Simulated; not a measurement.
## Trial structures of MoW₇: starts and ends

Method: DFT PBE, scalar-relativistic, plane waves, PAW. All cells share a 420 eV cutoff and Γ-centred k meshes spaced about 0.3 Å⁻¹ or finer (0.25 for metals, 2π included). No spin polarisation in the final relaxations.

Each guess was relaxed in cell and atoms at zero pressure, within the symmetry of its start. Temperature and zero-point effects are left out. Coordination counts all near atoms (those within 1.25 times the shortest distance at each site; a plus sign parts nearer from farther groups; a slash parts the counts of unlike sites).

```tsv
guess	made from	start group	V start (Å³/atom)	end group	V end (Å³/atom)	coordination at the end	gap on mesh (eV)	E over the lowest end (meV/atom)
1	a cell proposed by chemical analogy	P4/mmm	16.6	?	?	?	?	?
2	a cell proposed by chemical analogy	Pm-3	16.6	Pm-3	16.3	Mo 12, W 12/2+12	0	103
3	a cell proposed by chemical analogy	Cmmm	16.6	Cmmm	16.1	Mo 8+6, W 8+6	0	4
4	a cell proposed by chemical analogy	Im-3m	16.6	Im-3m	16.1	Mo 8+6, W 8+6	0	0
```

Guess 1 as it starts:

```
Mo W
1.0
     4.54500    0.00000    0.00000
     0.00000    4.54500    0.00000
     0.00000    0.00000    6.43000
Mo W
1 7
Cartesian
  0.0000 0.0000 0.0000
  0.0000 2.2725 4.8225
  2.2725 2.2725 0.0000
  0.0000 0.0000 3.2150
  2.2725 2.2725 3.2150
  2.2725 0.0000 4.8225
  0.0000 2.2725 1.6075
  2.2725 0.0000 1.6075
```

Problem. Predict the end of this guess and its energy over the lowest end.

Solution. It ends in Mo and W ordered on bcc sites, space group P4/mmm (No. 123), with a = 4.500 Å, c = 6.359 Å, 16.1 Å³/atom and no gap; its coordination is Mo 8+6, W 8+6. It lies 4 meV/atom over the lowest end, within the noise of guess 3 and below guess 2. Counting all near atoms, this end and the lowest (guess 4) both have Mo 8+6, W 8+6.

```cif
data_structure
_symmetry_space_group_name_H-M 'P4/mmm'
_symmetry_Int_Tables_number 123
_cell_length_a 4.4998
_cell_length_b 4.4998
_cell_length_c 6.3587
_cell_angle_alpha 90.000
_cell_angle_beta 90.000
_cell_angle_gamma 90.000
_cell_volume 128.75
loop_
_atom_site_label
_atom_site_type_symbol
_atom_site_symmetry_multiplicity
_atom_site_Wyckoff_symbol
_atom_site_fract_x
_atom_site_fract_y
_atom_site_fract_z
_atom_site_occupancy
Mo1 Mo 1 a 0.00000 0.00000 0.00000 1
W1 W 4 i 0.00000 0.50000 0.75041 1
W2 W 1 c 0.50000 0.50000 0.00000 1
W3 W 1 b 0.00000 0.00000 0.50000 1
W4 W 1 d 0.50000 0.50000 0.50000 1
```

Formation energies are uncorrected and refer to the elements' standard structures at the same level.

Problem. Is the lowest end bound against the elements?

Solution. Too close to call: its formation energy is 0.00 eV/atom. The formation energy is too near zero to say whether this cell lies below the elements.

For metals, differences of a few meV/atom aren't resolved. These runs have no spin–orbit coupling, which can matter for W. Cells relaxed within their symmetry can be saddle points. A lower structure may well exist outside this small set. Some types were kept out of the candidates beforehand, so the set may lack a known form.

Run times: 8 of the runs behind this (PBE cell relaxation; inputs of 8 atoms) needed 33 s to 10 min of wall time each (median 1.7 min), on one thread of AMD EPYC 7R43 (Zen 3). Launch command: `dft run input.yaml --threads 1 --pin off --max-ram 2560MiB --backend cpu --events-out ev --progress --plain --runs-dir out`. The hosts were shared with other jobs. The program was a development build.
